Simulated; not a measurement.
Theory: DFT PBE, scalar-relativistic, plane waves, PAW. All cells share a 420 eV cutoff and Γ-centred k meshes spaced at most about 0.3 Å⁻¹ (about 0.25 or finer for metals, 2π included). No spin polarisation.

Temperature and zero-point effects are left out.

Two relaxed structures of In₄S₃:

A.

Space group P-3m1 (No. 164). a = 3.893 Å, b = 3.893 Å, c = 13.580 Å, α = 90.00°, β = 90.00°, γ = 120.00°
```tsv
atom	site	symmetry	x	y	z
In	2d	3m.	0.3333	0.6667	0.3711
In	2d	3m.	0.6667	0.3333	0.9130
S	2c	3m.	0.0000	0.0000	0.1886
S	1b	-3m.	0.0000	0.0000	0.5000
```

B.

Space group P-6m2 (No. 187). a = 3.900 Å, b = 3.900 Å, c = 16.469 Å, α = 90.00°, β = 90.00°, γ = 120.00°
```json
{"atom": "In", "site": "2i", "symmetry": "3m.", "x": "0.6667", "y": "0.3333", "z": "0.9141"}
{"atom": "In", "site": "2h", "symmetry": "3m.", "x": "0.3333", "y": "0.6667", "z": "0.6093"}
{"atom": "S", "site": "2g", "symmetry": "3m.", "x": "0.0000", "y": "0.0000", "z": "0.8417"}
{"atom": "S", "site": "1f", "symmetry": "-6m2", "x": "0.6667", "y": "0.3333", "z": "0.5000"}
```

Problem. Which form is favoured at zero pressure, and by what margin per atom?

Solution. B is lower, by 63 meV/atom. A has space group P-3m1 (No. 164), 25.5 Å³/atom and no gap on its mesh; B has space group P-6m2 (No. 187), 31.0 Å³/atom and a gap of 0.05 eV. Counting S atoms around In (those within 1.25 times the shortest such distance or 1.15 times the sum of covalent radii; a plus sign parts nearer from farther groups; a slash parts the counts of unlike sites), A has In 3/3+3 and B has In 3. Both come from invented guesses.

Weakly bound directions are ill-defined at this level, which has no dispersion term (P-6m2), and this can change margins and order among such cells. Cells relaxed within their symmetry can be saddle points.
